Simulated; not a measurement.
Notes on a calculation: TaO2 in the CdI2-type structure

Method: PBE, scalar-relativistic; collinear spin; PAW, 420 eV, Γ-centred 12×12×6 mesh, 0.05 eV Gaussian smearing. The datasets are the program's generated set soft_2.

The start was a prototype's sites filled with these elements, not a measured cell.

The first cell:

```
Ta O
1.0
     2.94570    0.00000    0.00000
    -1.47285    2.55105    0.00000
     0.00000    0.00000    4.75202
Ta O
1 2
Direct
  0.00000 0.00000 0.00000
  0.33333 0.66667 0.25200
  0.66667 0.33333 0.74800
```

Starting moments (μB, in the order of the atoms): 1.0, 0.0, 0.0.

The steps in volume:

```tsv
run	level	k-mesh	kind	V (Å³/atom)	P (GPa)	E − E(final) (meV/atom)	gap on the mesh (eV)
1	PBE	14×14×8	cell and atoms relaxed	15.17	0.0	-1.7	metal
2	PBE	12×12×6	cell and atoms relaxed	15.21	0.0	0.0	metal
```

At this volume the pressure is 0.03 GPa.

The final structure (symmetry read at 0.01 Å). Symmetry: P-3m1, No. 164, trigonal system. The conventional cell has a = 3.044 Å, b = 3.044 Å, c = 5.686 Å, α = 90.00°, β = 90.00°, γ = 120.00°. Around Ta (site symmetry -3m) lie 6 O at 2.08 Å. O (site symmetry 3m) has 3 Ta at 2.08 Å as nearest neighbours. (Neighbours are counted to 15 % beyond the shortest distance.)

```
atom  site  symmetry       x       y       z
  Ta    1a      -3m.  0.0000  0.0000  0.0000
   O    2d       3m.  0.3333  0.6667  0.1968
```

None of 5 magnetic starts ended more than 0.5 meV/atom under the solution without spin polarisation. At the final geometry the gap, band path included, is zero (metallic) and no site carries a moment. The runs in the table took roughly 9 core-minutes.

**Reading the result.**

The calculation's cell holds 25 valence electrons, an odd number. Without magnetic order each band takes two, so one stays part-filled and the crystal must be a metal. (Only strong correlation, outside this picture, could make a Mott insulator of it.)

These numbers lack spin–orbit coupling. The structure is built of weakly bound layers, and this functional has no dispersion term, so their spacing and all that hangs on it (volume, the soft elastic constants, low modes, dielectric constants) are poorly given.

Hardware for the timed run behind this: 2 threads of Arm Neoverse V2. The host was shared, and the program was a development build.
